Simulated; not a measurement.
YSc₃O₆ on the sites of A-La2O3 (relaxed group Pm), relaxed with r2SCAN. Space group Pm (No. 6), monoclinic; a = 5.653 Å, b = 3.491 Å, c = 5.911 Å, β = 91.1° in the conventional setting, 11.66 Å³ an atom. Sc is surrounded by 7 O at 2.03–2.50 Å; Sc is surrounded by 7 O at 2.03–2.51 Å; O is surrounded by 4 Sc at 2.02–2.26 Å; O is surrounded by 3 Sc at 2.04–2.18 Å and 1 Y at 2.20 Å; O is surrounded by 4 Sc at 2.27–2.57 Å and 2 Y at 2.40 Å; Y is surrounded by 7 O at 2.18–2.45 Å; Sc is surrounded by 7 O at 2.02–2.57 Å; O is surrounded by 3 Sc at 2.06–2.07 Å and 1 Y at 2.45 Å (further sites aren't listed).

```
Sc O Y
1.0
     5.65313    0.00000    0.05084
     0.00000    3.49116    0.00000
     0.06141    0.00000    5.91088
Sc O Y
3 6 1
Direct
  0.74889 0.00000 0.32425
  0.25289 0.50000 0.17921
  0.26661 0.00000 0.66311
  0.34828 0.00000 0.32836
  0.63867 0.50000 0.18338
  0.98959 0.00000 0.01201
  0.33625 0.50000 0.83607
  0.63888 0.00000 0.65232
  0.01007 0.50000 0.48984
  0.76988 0.50000 0.83145
```

3 runs of the program on this cell differ in the functional (and in the settings that go with it). Levels are in eV from each run's valence top; v1 is the last filled band, c1 the first empty one.

Run A, mean stress -1.0 GPa (compression positive):
```
point     v2     v1    c1    c2
    Γ  -0.68   0.00  6.36  6.67
    Z  -0.92  -0.71  6.15  6.45
    D  -0.81  -0.59  6.31  6.73
    B  -0.75  -0.54  6.41  6.64
```

Run B, mean stress 0.0 GPa (compression positive):
```
point     v2     v1    c1    c2
    Γ  -0.65   0.00  4.57  4.61
    Z  -0.88  -0.67  4.19  4.45
    D  -0.77  -0.54  4.43  4.77
    B  -0.69  -0.48  4.50  4.75
```

Run C, mean stress -1.0 GPa (compression positive):
```
point     v2     v1    c1    c2
    Γ  -0.67   0.00  5.62  5.90
    Z  -0.91  -0.70  5.39  5.69
    D  -0.80  -0.58  5.55  5.97
    B  -0.74  -0.53  5.66  5.89
```

Problem. Match the runs to r2SCAN, HSE06, PBE0.

Solution. A is PBE0, B is r2SCAN, C is HSE06. In order of the gap: r2SCAN 4.04, HSE06 5.23, PBE0 5.98 eV. The stress vanishes for r2SCAN, which relaxed the cell.

Note: simulated data, non-magnetic, for a generated structure that need not be the stable one.

Spin-orbit coupling is left out.

The stress of a hybrid is loosely converged in these runs.

The meshes of the hybrids are coarse, so their gaps aren't converged to the digits shown.

Wall time of the runs with 10 atoms in the input: PBE band structure, 14 s; r2SCAN single point, 19 s; PBE relaxation, 95 s; r2SCAN relaxation, 2.6 min; HSE06 single point, 2.8 min; PBE0 single point, 3 min. They ran on 4 threads of Arm Neoverse V2. Launch command: `dft run input.yaml --threads 4 --pin off --max-ram 6451MiB --backend cpu --events-out ev --progress --plain --runs-dir out`. This isn't a like-for-like benchmark. The hosts were shared with other jobs. The program was a development build.
